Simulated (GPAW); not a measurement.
# TePd (Pm-3m) in GPAW: single point with PBE+U

Aim: the single point of TePd with PBE+U.

All numbers are computed with GPAW 26.7.0; they aren't measurements. Logs are shortened: lines on timing, memory, paths and dates and some standing lists are left out, and cuts for length are marked. The log counts tension as positive stress, the text compression.

## (1) The crystal as given

Symmetry: Pm-3m, No. 221, cubic system. The conventional cell has a = 3.631 Å, b = 3.631 Å, c = 3.631 Å, α = 90.00°, β = 90.00°, γ = 90.00°. Around Pd (site symmetry m-3m) lie 8 Te at 3.14 Å. Around Te (site symmetry m-3m) lie 8 Pd at 3.14 Å.

Measurements of this composition are mostly on another form, of space group No. 194.

## (2) Single point, PBE+U

run.py reads:

```python
from ase.dft.bandgap import bandgap
from ase.io import read, write
from ase.units import GPa
from gpaw import GPAW, PW

atoms = read('POSCAR')

calc = GPAW(mode=PW(600),
            xc='PBE',
            kpts={'size': (5, 5, 5), 'gamma': True},
            occupations={'name': 'methfessel-paxton', 'order': 0, 'width': 0.05},
            setups={'Pd': ':d,6.0'},
            nbands=22,
            convergence={'density': 1e-05, 'energy': 1e-05},
            maxiter=150,
            txt='gpaw.txt')
atoms.calc = calc
energy = atoms.get_potential_energy()
forces = atoms.get_forces()
stress = atoms.get_stress()
calc.write('gs.gpw')
write('result.traj', atoms)
print(f'Energy: {energy:.6f} eV')
print('Forces (eV/A):')
print(forces.round(4))
print('Stress (GPa):', (stress / GPa).round(3))
print('Fermi level:', round(calc.get_fermi_level(), 4), 'eV')
print(f'Gap: {bandgap(calc)[0]:.4f} eV, direct: {bandgap(calc, direct=True)[0]:.4f} eV')
```

POSCAR reads:

```
TePd
1.0
    3.6310931200      0.0000000000      0.0000000000
    0.0000000000      3.6310931200      0.0000000000
    0.0000000000      0.0000000000      3.6310931200
Pd Te
1 1
Direct
    0.0000000000      0.0000000000      0.0000000000
    0.5000000000      0.5000000000      0.5000000000
```

Potentials or basis: GPAW PAW data sets (gpaw-data 1.2.1), pw.

Started as:

```bash
> OMP_NUM_THREADS=1 python run.py
```

gpaw.txt:

```text
__  _  _
 | _ |_)|_||  |
 |__||  | ||/\| - 26.7.0

Input parameters:
  mode=PW(ecut=600.0),
  convergence={'density': 1e-05, 'energy': 1e-05},
  kpts=MonkhorstPack(size=(5, 5, 5), gamma=True),
  maxiter=150,
  nbands=22,
  occupations=Occupations(name='methfessel-paxton', order=0, width=0.05),
  setups={'Pd': ':d,6.0'},
  xc=XC(name='PBE')

Diagonalizing LCAO Hamiltonian
Converting LCAO to pw mode
   .--------.
  /|        |
 * |        |
 | |   Te   |
 | .--------.
 |/        /
 Pd-------*

Atoms  # Å, Bohr magnetons
|   | symbol |        x |        y |        z |    initial magnetic moments |
|---|--------|----------|----------|----------|-----------------------------|
| 0 |     Pd | 0.000000 | 0.000000 | 0.000000 | ( 0.0000,  0.0000,  0.0000) |
| 1 |     Te | 1.815547 | 1.815547 | 1.815547 | ( 0.0000,  0.0000,  0.0000) |

Unit cell  # Å
| periodic |        x |        y |        z |  lengths |    angles |
|----------|----------|----------|----------|----------|-----------|
|      yes | 3.631093 | 0.000000 | 0.000000 | 3.631093 | 90.000000 |
|      yes | 0.000000 | 3.631093 | 0.000000 | 3.631093 | 90.000000 |
|      yes | 0.000000 | 0.000000 | 3.631093 | 3.631093 | 90.000000 |

Number of symmetries: 48
Symmetry operations  # r_c * U_cc + t_c -> r_c
|    | kind |            matrix            |
|----|------|------------------------------|
|  0 |  E   |  1, 0, 0,  0, 1, 0,  0, 0, 1 |
|  1 |  σ   |  1, 0, 0,  0, 1, 0,  0, 0,-1 |
|  2 |  σ   |  1, 0, 0,  0, 0, 1,  0, 1, 0 |
|  3 |  C4  |  1, 0, 0,  0, 0, 1,  0,-1, 0 |
|  4 |  C4  |  1, 0, 0,  0, 0,-1,  0, 1, 0 |
|  5 |  σ   |  1, 0, 0,  0, 0,-1,  0,-1, 0 |
|  6 |  σ   |  1, 0, 0,  0,-1, 0,  0, 0, 1 |
|  7 |  C2  |  1, 0, 0,  0,-1, 0,  0, 0,-1 |
|  8 |  σ   |  0, 1, 0,  1, 0, 0,  0, 0, 1 |
|  9 |  C2  |  0, 1, 0,  1, 0, 0,  0, 0,-1 |
| 10 |  C3  |  0, 1, 0,  0, 0, 1,  1, 0, 0 |
| 11 |  S6  |  0, 1, 0,  0, 0, 1, -1, 0, 0 |
| 12 |  S6  |  0, 1, 0,  0, 0,-1,  1, 0, 0 |
| 13 |  C3  |  0, 1, 0,  0, 0,-1, -1, 0, 0 |
| 14 |  C4  |  0, 1, 0, -1, 0, 0,  0, 0, 1 |
| 15 |  S4  |  0, 1, 0, -1, 0, 0,  0, 0,-1 |
| 16 |  C3  |  0, 0, 1,  1, 0, 0,  0, 1, 0 |
| 17 |  S6  |  0, 0, 1,  1, 0, 0,  0,-1, 0 |
| 18 |  σ   |  0, 0, 1,  0, 1, 0,  1, 0, 0 |
| 19 |  C4  |  0, 0, 1,  0, 1, 0, -1, 0, 0 |
| 20 |  C2  |  0, 0, 1,  0,-1, 0,  1, 0, 0 |
| 21 |  S4  |  0, 0, 1,  0,-1, 0, -1, 0, 0 |
| 22 |  S6  |  0, 0, 1, -1, 0, 0,  0, 1, 0 |
| 23 |  C3  |  0, 0, 1, -1, 0, 0,  0,-1, 0 |
| 24 |  S6  |  0, 0,-1,  1, 0, 0,  0, 1, 0 |
| 25 |  C3  |  0, 0,-1,  1, 0, 0,  0,-1, 0 |
| 26 |  C4  |  0, 0,-1,  0, 1, 0,  1, 0, 0 |
| 27 |  σ   |  0, 0,-1,  0, 1, 0, -1, 0, 0 |
| 28 |  S4  |  0, 0,-1,  0,-1, 0,  1, 0, 0 |
| 29 |  C2  |  0, 0,-1,  0,-1, 0, -1, 0, 0 |
| 30 |  C3  |  0, 0,-1, -1, 0, 0,  0, 1, 0 |
| 31 |  S6  |  0, 0,-1, -1, 0, 0,  0,-1, 0 |
| 32 |  C4  |  0,-1, 0,  1, 0, 0,  0, 0, 1 |
| 33 |  S4  |  0,-1, 0,  1, 0, 0,  0, 0,-1 |
| 34 |  S6  |  0,-1, 0,  0, 0, 1,  1, 0, 0 |
| 35 |  C3  |  0,-1, 0,  0, 0, 1, -1, 0, 0 |
| 36 |  C3  |  0,-1, 0,  0, 0,-1,  1, 0, 0 |
| 37 |  S6  |  0,-1, 0,  0, 0,-1, -1, 0, 0 |
| 38 |  σ   |  0,-1, 0, -1, 0, 0,  0, 0, 1 |
| 39 |  C2  |  0,-1, 0, -1, 0, 0,  0, 0,-1 |
| 40 |  σ   | -1, 0, 0,  0, 1, 0,  0, 0, 1 |
| 41 |  C2  | -1, 0, 0,  0, 1, 0,  0, 0,-1 |
| 42 |  C2  | -1, 0, 0,  0, 0, 1,  0, 1, 0 |
| 43 |  S4  | -1, 0, 0,  0, 0, 1,  0,-1, 0 |
| 44 |  S4  | -1, 0, 0,  0, 0,-1,  0, 1, 0 |
| 45 |  C2  | -1, 0, 0,  0, 0,-1,  0,-1, 0 |
| 46 |  C2  | -1, 0, 0,  0,-1, 0,  0, 0, 1 |
| 47 |  i   | -1, 0, 0,  0,-1, 0,  0, 0,-1 |

BZ-sampling:
  Number of BZ points: 125
[... 67 lines left out ...]
    |    d |        |      23.165 |    1.228 |

    Using partial waves for Pd as LCAO basis

  Te:
    name:    Tellurium
    Z:       52.0
    valence: 6
    core:    46
    charge:  0.0  # [|e|]
    compensation charges:
      type: gauss
      rc: 0.36  # [Å]
      lmax: 2
    cutoffs:
      filter: 2.09  # [Å]
      core: 3.17  # [Å]
    projectors
    | kind |    occ | energy [eV] | rcut [Å] |
    |------|--------|-------------|----------|
    |   5s |  2.000 |     -15.089 |    1.180 |
    |   5p |  4.000 |      -5.955 |    1.196 |
    |    s |        |      12.123 |    1.180 |
    |    p |        |      21.256 |    1.196 |
    |    d |        |       0.000 |    1.238 |

    Using partial waves for Te as LCAO basis

Reference energy: -322018.174152  # eV

eigensolver:
  PPCG
  Converge bands: occupied
  niter=2

density mixing:
  MSR1-Mixer
  Pratt-step length: 0.05
  Maximum mixing coefficient: 0.75
  Old densities: 10
  SVD Regularization: 0.005
  Good broyden scale: 1.0
  Trust region scale: 1.0
  Backstep threshold: 4.0
  History deletion threshold: 6.0
  Fourier metric: weight=20.0, sigma=0.015

occupation numbers:
  Methfessel-Paxton:
    width: 0.0500  # eV
    order: 0

poisson solver:
  ecut: 4800.0  # eV

xc functional:
  name: PBE with 2 nearest neighbor stencil

convergence criteria:
- Maximum integral of absolute [dens]ity change: 1e-05 electrons / valence electron
- Maximum [total energy] change in last 3 cyles: 1e-05 eV / valence electron
- Maximum integral of absolute [eigenst]ate change: 4e-08 eV^2 / valence electron
maximum number of iterations: 150

SCF iterations
|iter     | |      energy | eigst |  dens |
|---------|-|-------------|-------|-------|
|iter:   1| |   -6.114997 | -0.39 |       |
|iter:   2| |   -6.116149 | -2.13 | -1.61 |
|iter:   3| |   -6.128120 | -2.09 | -1.64 |
|iter:   4| |   -6.124036 | -2.54 | -2.11 |
|iter:   5| |   -6.117367 | -3.13 | -2.09 |
|iter:   6| |   -6.118427 | -4.59 | -2.69 |
|iter:   7| |   -6.118711 | -4.96 | -3.02 |
|iter:   8| |   -6.118716 | -6.60 | -3.91 |
|iter:   9| |   -6.118717c| -7.27 | -4.24 |
|iter:  10| |   -6.118717c| -8.34c| -5.21c|

Converged in 10 steps
Energy contributions relative to reference atoms: (reference = -322018.174152)

Energy contributions:
  Kinetic:          15.534648
  Coulomb:         -16.362136
  Zero:             -0.354613
  External:          0.000000
  Xc:               -4.935014
  Entropy:          -0.003204
  Spinorbit:         0.000000
  ----------------------------
  Free energy:      -6.120319
  Extrapolated:     -6.118717

dipole moment: (-10.346396, -10.346396, -10.346396)  # |e|*Ang

Fermi level: 6.479
Eigenvalues  # (at kpt = [0.000, 0.000, 0.000])
| band index |      eig [eV] | occ [0-2] |
|------------|---------------|-----------|
|          0 |       -40.052 |     2.000 |
|        ... |               |           |
|          4 |         2.985 |     2.000 |
|          5 |         2.985 |     2.000 |
|          6 |         4.232 |     2.000 |
|          7 |         4.232 |     2.000 |
|          8 |         4.232 |     2.000 |
|          9 |         6.201 |     2.000 |
[... 8 lines left out ...]
|         18 |        21.232 |     0.000 |
|         19 |        21.233 |     0.000 |
|        ... |               |           |
|         21 |        21.782 |     0.000 |

No gap
No difference between direct/indirect transitions

Forces  # eV/Ang
|        x |        y |        z |
|----------|----------|----------|
| -0.00000 | -0.00000 | -0.00000 |  # Pd   0
| -0.00000 | -0.00000 |  0.00000 |  # Te   1

Stress tensor  # eV/Ang^3
|        x |        y |        z |
|----------|----------|----------|
| 0.060327 | 0.000000 | 0.000000 |
| 0.000000 | 0.060327 | 0.000000 |
| 0.000000 | 0.000000 | 0.060327 |

# Writing to gs.gpw (mode='')
```

It took 6.9 s on 1 thread of Intel Xeon Platinum 8488C (Sapphire Rapids), shared host; peak memory 0.15 GiB.

Results:

```
Free energy            : -6.1203 eV
Pressure               : -9.7 GPa
Band gap on the k mesh : none (metal or under the smearing width)
```

Levels at points of the mesh, in eV from the Fermi level:
```csv
k point,band 9,band 10,band 11,band 12,band 13,band 14
"(0.00, 0.00, 0.00)",-2.25,-0.28,-0.28,-0.28,2.47,6.69
```

Caveat: U without spin polarisation on a metal has little footing; the U is typed as a test and isn't derived for this compound. Spin-orbit coupling is left out, which matters for the levels of Te.
